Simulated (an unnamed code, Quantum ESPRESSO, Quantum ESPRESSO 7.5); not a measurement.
# Complex bands of AlP, zinc blende type, lattice constant set to 5.265 Å

Aim: how fast states decay in the gap of AlP, zinc blende type, lattice constant set to 5.265 Å.

Program: Quantum ESPRESSO 7.5. Level of theory: plane-wave DFT, LDA, GBRV ultrasoft pseudopotentials (cross-check by the unnamed code with PAW datasets). Results are calculated unless marked as measured.

The structure was built from a prototype and need not be the compound's stable phase.

## 1. Starting point

Symmetry: F-43m, No. 216, cubic system. The conventional cell has a = 5.265 Å, b = 5.265 Å, c = 5.265 Å, α = 90.00°, β = 90.00°, γ = 90.00°. Nearest to Al lie 4 P at 2.28 Å. Nearest to P lie 4 Al at 2.28 Å. Farther neighbours are not listed.

## 2. SCF with pw.x

pwcond needs a cell whose third axis lies along the current and stands perpendicular to the other two.

The input, scf.in:

```
&control
  prefix = 'scf'
  outdir = './out'
  pseudo_dir = './pseudo'
  calculation = 'scf'
  tprnfor = .true.
/
&system
  ibrav = 0
  nat = 4
  ntyp = 2
  ecutwfc = 40
  ecutrho = 200
  occupations = 'fixed'
  nbnd = 12
/
&electrons
  conv_thr = 1e-09
  mixing_beta = 0.6
  electron_maxstep = 120
/
ATOMIC_SPECIES
  Al  26.9815  al_lda_v1.uspp.F.UPF
  P   30.9738  p_lda_v1.5.uspp.F.UPF
CELL_PARAMETERS angstrom
  3.72291720294717 0.00000000000000 0.00000000000000
  0.00000000000000 3.72291720294717 0.00000000000000
  0.00000000000000 0.00000000000000 5.26500000000000
ATOMIC_POSITIONS crystal
  Al  0.000000000000 0.000000000000 0.000000000000
  P   0.500000000000 0.000000000000 0.250000000000
  Al  0.500000000000 0.500000000000 0.500000000000
  P   0.000000000000 0.500000000000 0.750000000000
K_POINTS automatic
  6 6 6 0 0 0
```

Run with:

```console
$ OMP_NUM_THREADS=1 mpirun -n 2 pw.x -nk 2 -in scf.in > scf.out
```

Output:

```text
Program PWSCF v.7.5 starts
[citation notice left out]

     Parallel version (MPI & OpenMP), running on       2 processor cores
     Number of MPI processes:                 2
     Threads/MPI process:                     1

     MPI processes distributed on     1 nodes
[...]
Current dimensions of program PWSCF are:
     Max number of different atomic species (ntypx) = 10
     Max number of k-points (npk) =  40000
     Max angular momentum in pseudopotentials (lmaxx) =  4
     Found identity + ( -0.5000 -0.5000 -0.5000) symmetry
     This is a supercell, fractional translations are disabled
     Message from routine setup:
     using ibrav=0 with symmetry is DISCOURAGED, use correct ibrav instead

     K-points division:     npool     =       2
     Subspace diagonalization in iterative solution of the eigenvalue problem:
     a serial algorithm will be used

     G-vector sticks info
     --------------------
     sticks:   dense  smooth     PW     G-vecs:    dense   smooth      PW
     Sum         793     633    193                23557    16809    2887

     Using Slab Decomposition

     bravais-lattice index     =            0
     lattice parameter (alat)  =       7.0353  a.u.
     unit-cell volume          =     492.4495 (a.u.)^3
     number of atoms/cell      =            4
     number of atomic types    =            2
     number of electrons       =        16.00
     number of Kohn-Sham states=           12
     kinetic-energy cutoff     =      40.0000  Ry
     charge density cutoff     =     200.0000  Ry
     scf convergence threshold =      1.0E-09
     mixing beta               =       0.6000
     number of iterations used =            8  plain     mixing
     Exchange-correlation=  SLA  PZ   NOGX NOGC
                           (   1   1   0   0   0   0   0)

     celldm(1)=   7.035294  celldm(2)=   0.000000  celldm(3)=   0.000000
     celldm(4)=   0.000000  celldm(5)=   0.000000  celldm(6)=   0.000000

     crystal axes: (cart. coord. in units of alat)
               a(1) = (   1.000000   0.000000   0.000000 )
               a(2) = (   0.000000   1.000000   0.000000 )
               a(3) = (   0.000000   0.000000   1.414214 )

     reciprocal axes: (cart. coord. in units 2 pi/alat)
               b(1) = (  1.000000  0.000000  0.000000 )
               b(2) = (  0.000000  1.000000  0.000000 )
               b(3) = (  0.000000  0.000000  0.707107 )

     PseudoPot. # 1 for Al read from file:
     ./pseudo/al_lda_v1.uspp.F.UPF
     Pseudo is Ultrasoft + core correction, Zval =  3.0
     Generated by new atomic code, or converted to UPF format
     Using radial grid of  893 points,  3 beta functions with:
                l(1) =   0
                l(2) =   1
                l(3) =   2
     Q(r) pseudized with  8 coefficients,  rinner =    0.900   0.900   0.900
                                                       0.900   0.900

     PseudoPot. # 2 for P  read from file:
     ./pseudo/p_lda_v1.5.uspp.F.UPF
     Pseudo is Ultrasoft + core correction, Zval =  5.0
     Generated by new atomic code, or converted to UPF format
     Using radial grid of  903 points,  6 beta functions with:
                l(1) =   0
                l(2) =   0
                l(3) =   1
                l(4) =   1
                l(5) =   2
                l(6) =   2
     Q(r) pseudized with  8 coefficients,  rinner =    1.300   1.300   1.300
                                                       1.300   1.300

     atomic species   valence    mass     pseudopotential
     Al                3.00    26.98150     Al( 1.00)
     P                 5.00    30.97380     P ( 1.00)

      8 Sym. Ops. (no inversion) found

   Cartesian axes

     site n.     atom                  positions (alat units)
         1        Al     tau(   1) = (   0.0000000   0.0000000   0.0000000  )
         2        P      tau(   2) = (   0.5000000   0.0000000   0.3535534  )
         3        Al     tau(   3) = (   0.5000000   0.5000000   0.7071068  )
         4        P      tau(   4) = (   0.0000000   0.5000000   1.0606602  )

     number of k points=    40
                       cart. coord. in units 2pi/alat
        k(    1) = (   0.0000000   0.0000000   0.0000000), wk =   0.0092593
        k(    2) = (   0.0000000   0.0000000   0.1178511), wk =   0.0185185
        k(    3) = (   0.0000000   0.0000000   0.2357023), wk =   0.0185185
        k(    4) = (   0.0000000   0.0000000  -0.3535534), wk =   0.0092593
        k(    5) = (   0.0000000   0.1666667   0.0000000), wk =   0.0370370
        k(    6) = (   0.0000000   0.1666667   0.1178511), wk =   0.0740741
        k(    7) = (   0.0000000   0.1666667   0.2357023), wk =   0.0740741
        k(    8) = (   0.0000000   0.1666667  -0.3535534), wk =   0.0370370
        k(    9) = (   0.0000000   0.3333333   0.0000000), wk =   0.0370370
        k(   10) = (   0.0000000   0.3333333   0.1178511), wk =   0.0740741
[...]
k(   40) = (  -0.5000000  -0.5000000  -0.3535534), wk =   0.0092593

     Dense  grid:    23557 G-vectors     FFT dimensions: (  32,  32,  45)

     Smooth grid:    16809 G-vectors     FFT dimensions: (  30,  30,  45)

     Estimated max dynamical RAM per process >      60.06 MB

     Estimated total dynamical RAM >     114.36 MB

     Initial potential from superposition of free atoms

     starting charge      15.9953, renormalised to      16.0000
     Starting wfcs are   16 randomized atomic wfcs

     total cpu time spent up to now is        1.2 secs

     per-process dynamical memory:    28.4 Mb

     Self-consistent Calculation

     iteration #  1     ecut=    40.00 Ry     beta= 0.60
     Davidson diagonalization with overlap
     ethr =  1.00E-02,  avg # of iterations =  3.7

     total cpu time spent up to now is        2.0 secs

     total energy              =     -44.53566167 Ry
     estimated scf accuracy    <       0.19653353 Ry

     iteration #  2     ecut=    40.00 Ry     beta= 0.60
[...]
total energy              =     -44.56970326 Ry
     estimated scf accuracy    <       0.01341809 Ry

     iteration #  3     ecut=    40.00 Ry     beta= 0.60
[...]
total energy              =     -44.57048040 Ry
     estimated scf accuracy    <       0.00134749 Ry

     iteration #  4     ecut=    40.00 Ry     beta= 0.60
[...]
total energy              =     -44.57060012 Ry
     estimated scf accuracy    <       0.00007617 Ry

     iteration #  5     ecut=    40.00 Ry     beta= 0.60
[...]
total energy              =     -44.57064934 Ry
     estimated scf accuracy    <       0.00000833 Ry

     iteration #  6     ecut=    40.00 Ry     beta= 0.60
[...]
total energy              =     -44.57065185 Ry
     estimated scf accuracy    <       0.00000122 Ry

     iteration #  7     ecut=    40.00 Ry     beta= 0.60
[...]
total energy              =     -44.57065246 Ry
     estimated scf accuracy    <       0.00000034 Ry

     iteration #  8     ecut=    40.00 Ry     beta= 0.60
[...]
total energy              =     -44.57065256 Ry
     estimated scf accuracy    <          9.0E-09 Ry

     iteration #  9     ecut=    40.00 Ry     beta= 0.60
[...]
End of self-consistent calculation

          k = 0.0000 0.0000 0.0000 (  2101 PWs)   bands (ev):

    -6.2791  -3.5020   0.1550   3.5510   3.5510   5.9290   5.9294   5.9294
     7.1448   8.1961   9.9430  10.5143

          k = 0.0000 0.0000 0.1179 (  2080 PWs)   bands (ev):

    -6.1623  -3.8548   0.6253   3.6566   3.6566   5.3629   5.6577   5.6577
     7.3487   8.3709  10.1815  10.5385

          k = 0.0000 0.0000 0.2357 (  2072 PWs)   bands (ev):

    -5.8181  -4.5666   1.6795   3.9667   3.9667   4.2069   5.0682   5.0682
     7.9037   8.9352   9.4581  11.0284

          k = 0.0000 0.0000-0.3536 (  2124 PWs)   bands (ev):

    -5.2683  -5.2683   2.9284   2.9284   4.4570   4.4570   4.4570   4.4570
     8.6509   8.6509   9.9509   9.9509

          k = 0.0000 0.1667 0.0000 (  2070 PWs)   bands (ev):

    -6.0473  -3.4860   0.3320   2.5143   3.7405   4.6116   5.3649   5.8764
     7.7511   9.6275  10.4154  10.5555

          k = 0.0000 0.1667 0.1179 (  2099 PWs)   bands (ev):

    -5.9342  -3.7839   0.6294   2.7653   3.8411   3.9250   5.6542   5.6545
     7.9435   9.7710   9.8538  10.9910

[...]
highest occupied, lowest unoccupied level (ev):     5.9294    7.1448

!    total energy              =     -44.57065256 Ry
     estimated scf accuracy    <          4.9E-10 Ry

     The total energy is the sum of the following terms:
     one-electron contribution =       8.81840042 Ry
     hartree contribution      =       3.39181699 Ry
     xc contribution           =     -20.60919245 Ry
     ewald contribution        =     -36.17167752 Ry

     convergence has been achieved in   9 iterations

     Forces acting on atoms (cartesian axes, Ry/au):

     atom    1 type  1   force =     0.00000000    0.00000000    0.00000000
     atom    2 type  2   force =     0.00000000    0.00000000   -0.00000490
     atom    3 type  1   force =     0.00000000    0.00000000    0.00000000
     atom    4 type  2   force =     0.00000000    0.00000000    0.00000490

     Total force =     0.000007     Total SCF correction =     0.000003
     SCF correction compared to forces is large: reduce conv_thr to get better values

[...]
=------------------------------------------------------------------------------=
   JOB DONE.
=------------------------------------------------------------------------------=
```

Wall time 8 s (2 MPI ranks of Intel Xeon Platinum 8488C (Sapphire Rapids), shared host); peak memory 0.21 GiB.

Read from the output:

```
free energy                          : -606.4146 eV
valence top, on the run's zero       : 5.929 eV
conduction bottom, on the run's zero : 7.145 eV
gap by band count                    : 1.215 eV
```

The program's own clock; routines nest. Time by routine:

| routine | wall time (s) | calls |
| --- | --- | --- |
| PWSCF | 7.26 | 1 |
| electrons | 5.93 | 1 |
| c_bands | 4.7 | 9 |
| cegterg | 3.84 | 180 |
| h_psi | 3.2 | 873 |
| fftw | 2.73 | 15418 |
| vloc_psi | 2.67 | 873 |
| init_run | 1.02 | 1 |
| sum_band | 0.95 | 9 |
| hinit0 | 0.42 | 1 |
| calbec | 0.39 | 1133 |
| wfcinit | 0.31 | 1 |
| newd | 0.31 | 10 |
| h_psi:calbec | 0.28 | 873 |

The run needed 9 iterations to bring the estimated error under 1e-09 Ry.

(Continued in part 2 of 4.)

[Logs are printed without paths, hosts, clocks, repeated set-up lines and the standing remarks that a program may print on its own settings, such as how far it seeks lower states.]

[Hosts, paths, dates, database ids (printed as entryN), source tags and the programs' standing remarks are cut or masked in the printed files.]

[Maps of the electrostatic potential energy from the unnamed code leave out the sawtooth potential of an applied field or a dipole correction, so their vacuum need not be flat; planar profiles and work functions include it.]
